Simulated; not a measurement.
YB3N4, ordered on the wurtzite lattice (Cm) with 8 atoms a cell (it has left that coordination) was put through the program (plane waves). It starts from the PBE minimum.

Starting structure:
```
CELL_PARAMETERS angstrom
4.81907 -1.36591 0.63549
4.81907 1.36591 0.63549
-1.58960 0.00000 5.10849
ATOMIC_POSITIONS crystal
B 0.94961 0.94961 0.16766
B 0.26403 0.26403 0.94234
N 0.80044 0.80044 0.10311
N 0.10668 0.10668 0.79226
B 0.52077 0.52077 0.84472
Y 0.72015 0.72015 0.50158
N 0.36628 0.36628 0.73214
N 0.52205 0.52205 0.16620
```

Abridged output:
```
Functional definition: r2SCAN
  parameter k0 = 0.174
  parameter k1 = 0.065
  parameter a1 = 4.9479
  exchange = r2scan_x(k0 = k0, k1 = k1, a1 = a1)
  correlation = r2scan_c
Crystal: 8 atoms, lattice volume = 70.012 Å³
Basis set: ecut = 500 eV, 1751 PW (Γ)
Bands: 28, of which v1, the nominal top of the filled ones, is band 20 counted from 1 (19 counted from 0)
Symmetry: 2 space group operations
Space group: Cm (ITA 8)
k-points: 78 of 256 (time reversal used)
preconditioner: auto → none  [insulator: Δε(μ)=0.963 eV  σ=0.020 eV  ℏωp=27.4 eV]
SCF 1 converged in 8 iterations: F = -5875.937182 eV  dr2 = 7.12e-8
relax step 1: F+E_penalty+E_count = -5875.93718191 eV  max|allowed force component| = 1.430e-1 eV/Å  Δτ_max = 0.0000 Å  P = -3.067 GPa  Ω = 70.012 Å³
SCF 2 converged in 6 iterations: F = -5875.944367 eV  dr2 = 5.00e-7
relax step 2: F+E_penalty+E_count = -5875.94436665 eV  max|allowed force component| = 1.668e-1 eV/Å  Δτ_max = 0.0133 Å  P = -0.118 GPa  Ω = 68.998 Å³
SCF 3 converged in 5 iterations: F = -5875.946594 eV  dr2 = 6.04e-7
relax step 3: F+E_penalty+E_count = -5875.94659430 eV  max|allowed force component| = 4.187e-2 eV/Å  Δτ_max = 0.0075 Å  P = -0.091 GPa  Ω = 69.110 Å³
SCF 4 converged in 5 iterations: F = -5875.946797 eV  dr2 = 8.29e-8
relax step 4: F+E_penalty+E_count = -5875.94679700 eV  max|allowed force component| = 4.285e-2 eV/Å  Δτ_max = 0.0020 Å  P = +0.001 GPa  Ω = 69.095 Å³
SCF 5 converged in 5 iterations: F = -5875.946944 eV  dr2 = 2.51e-8
relax step 5: F+E_penalty+E_count = -5875.94694373 eV  max|allowed force component| = 2.903e-2 eV/Å  Δτ_max = 0.0024 Å  P = +0.052 GPa  Ω = 69.080 Å³
SCF 6 converged in 6 iterations: F = -5875.947039 eV  dr2 = 1.41e-8
relax step 6: F+E_penalty+E_count = -5875.94703900 eV  max|allowed force component| = 7.855e-3 eV/Å  Δτ_max = 0.0028 Å  P = +0.027 GPa  Ω = 69.078 Å³
SCF 7 converged in 5 iterations: F = -5875.947037 eV  dr2 = 5.79e-9
relax step 7: F+E_penalty+E_count = -5875.94703741 eV  max|allowed force component| = 9.831e-3 eV/Å  Δτ_max = 0.0009 Å  P = +0.017 GPa  Ω = 69.085 Å³
SCF 8 converged in 5 iterations: F = -5875.947045 eV  dr2 = 6.20e-9
relax step 8: F+E_penalty+E_count = -5875.94704462 eV  max|allowed force component| = 3.855e-3 eV/Å  Δτ_max = 0.0006 Å  P = -0.004 GPa  Ω = 69.086 Å³
SCF 9 converged in 5 iterations: F = -5875.946695 eV  dr2 = 2.71e-11
relax step 9: F+E_penalty+E_count = -5875.94669489 eV  max|allowed force component| = 3.856e-3 eV/Å  Δτ_max = 0.0000 Å  P = -0.003 GPa  Ω = 69.086 Å³  (SCF on a basis re-selected at this cell)
SCF converged after 5 iterations
Free energy (F): -5875.946695 eV
Fermi energy:    11.535652 eV
--- Forces (eV/Å), atoms counted from 1 ---
  atom   1  B     -0.00174      0.00000    -0.00119
  atom   2  B       0.00138      0.00000    -0.00226
  atom   3  N     -0.00131      0.00000      0.00386
  atom   4  N     -0.00158      0.00000      0.00052
  atom   5  B     -0.00018      0.00000    -0.00123
  atom   6  Y       0.00049      0.00000    -0.00174
  atom   7  N       0.00186      0.00000      0.00137
  atom   8  N       0.00108      0.00000      0.00069
--- Stress (GPa, compression-positive) ---
       -0.017948       0.000000      -0.003978
        0.000000       0.004879       0.000000
       -0.003984       0.000000       0.003814
  P = ⅓ Tr σ = -0.0031 GPa (-0.031 kbar)
--- Relaxed structure (8 steps of the walk, 8 accepted, 1 SCFs on fresh bases) ---
  F+E_penalty+E_count = -5875.94669489 eV   max|allowed force component| = 3.856e-3 eV/Å
  cell:  # Å, volume = 69.0855 Å³
    - [4.801601, -1.358433, 0.635325]
    - [4.801601, 1.358433, 0.635325]
    - [-1.581126, 0.000000, 5.086609]
  atoms:
    - { symbol: B, position: [-0.050471, -0.050471, 0.169084] }
    - { symbol: B, position: [0.264124, 0.264124, 0.942223] }
    - { symbol: N, position: [0.800410, 0.800410, 0.103054] }
    - { symbol: N, position: [0.106678, 0.106678, 0.791904] }
    - { symbol: B, position: [0.520642, 0.520642, 0.843223] }
    - { symbol: Y, position: [0.720183, 0.720183, 0.500535] }
    - { symbol: N, position: [0.366597, 0.366597, 0.731619] }
    - { symbol: N, position: [0.521836, 0.521836, 0.168359] }
```

Question: Reconstruct the input.

Answer:
```yaml
crystal:
  # lattice and atoms as above
kpoints:
  mp_grid: { grid: [8, 8, 4] }
hamiltonian:
  xc: r2scan
scf:
  occupations: { method: fermi_dirac, width: 0.02 }
relax:
  f_tol: 0.005
  cell: {}
```
The relax steps with a changing cell volume need the relax block with cell. Not every key shows in the log; this is the file that was used, less any keys that only write grids.

Run as `dft run input.yaml --threads 4 --pin off --max-ram 6451MiB --backend cpu --events-out ev --progress --plain --runs-dir out`. It took 53 s on 4 threads of Arm Neoverse V2, on a shared host; peak host memory 0.69 GiB.

(Calculated; spin-unpolarised; the phase may be known or hypothetical.)
